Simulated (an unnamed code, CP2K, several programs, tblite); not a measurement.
Energy against volume for GaBAs₂ as one 4-atom ordering (R3m) on the zincblende lattice, at fixed shape and fractional coordinates, computed by several methods (PBE and r2SCAN, where shown, with plane waves in the unnamed code); the cell shown is that of r2SCAN. With free coordinates or axes held, a curve is too stiff, and on another method's shape its minimum isn't the method's own volume. It is trigonal, R3m (No. 160); a = 3.695 Å, c = 18.390 Å in the conventional setting, 18.12 Å³ an atom. B has 4 As at 2.07–2.23 Å; Ga has 4 As at 2.35–2.44 Å; As has 3 B at 2.23 Å and 1 Ga at 2.44 Å; As has 1 B at 2.07 Å and 3 Ga at 2.35 Å. Values at 0 K without nuclear motion; spin polarisation is off, and the phase may be a hypothetical one. Energies count from each curve's lowest point; fits are third-order Birch-Murnaghan.

```
B Ga As
1.0
     1.84754    1.06668    6.12991
    -1.84754    1.06668    6.12991
     0.00000   -2.13336    6.12991
B Ga As
1 1 2
Direct
  0.99812 0.99812 0.99812
  0.49930 0.49930 0.49930
  0.36688 0.36688 0.36688
  0.88570 0.88570 0.88570
```

light PBE (260 eV, its own mesh), on the shape of the cell shown:
```tsv
V (Å³/atom)	E (meV/atom)
16.671	77.57
17.396	33.23
18.121	0.00
18.845	5.95
19.570	16.09
20.295	34.09
```
The points scatter about a smooth fit, as a low cutoff and a light mesh can make them, so no fit is quoted.

GFN2-xTB (tblite), on the shape of the cell shown, as a cluster of 108 atoms at the zone centre:
```
V (Å³/atom)  E (meV/atom)
     15.946        320.51
     17.033        161.50
     18.121         66.19
     19.208         16.63
     20.295          0.00
```
The lowest point is an end point, so the minimum isn't bracketed.

PBE/SZV (CP2K), on the shape of the cell shown:
```tsv
V (Å³/atom)	E (meV/atom)
15.946	251.71
17.033	109.27
18.121	30.96
19.208	0.00
20.295	8.86
```
The points scatter about a smooth fit, so no fit is quoted.

PBE/DZVP (CP2K), on the shape of the cell shown:

| V (Å³/atom) | E (meV/atom) |
| --- | --- |
| 15.946 | 162.88 |
| 17.033 | 57.10 |
| 18.121 | 7.95 |
| 19.208 | 0.00 |
| 20.295 | 26.17 |

V₀ = 18.87 Å³ an atom and B₀ = 91 GPa.

**Question.** GFN1-xTB (tblite), on the shape of the cell shown, as a cluster of 108 atoms at the zone centre, gives
```tsv
V (Å³/atom)	E (meV/atom)
15.946	166.80
17.033	57.90
18.121	7.39
19.208	0.00
20.295	24.10
```
This method gives a far smaller gap than DFT in a full basis, or none.
What equilibrium volume and bulk modulus follow?

**Answer.** V₀ = 18.88 Å³ an atom and B₀ = 88 GPa.

The runs are scalar-relativistic, without spin-orbit coupling.

Wall time of the runs, where recorded: PBE single point in the unnamed code (6 runs, 4 atoms), 0.98 to 1.4 s each on 2 threads. They ran on Arm Neoverse V1. Each time covers all that its run computed. The hosts were shared, so the times are rough. The unnamed code was a development build.
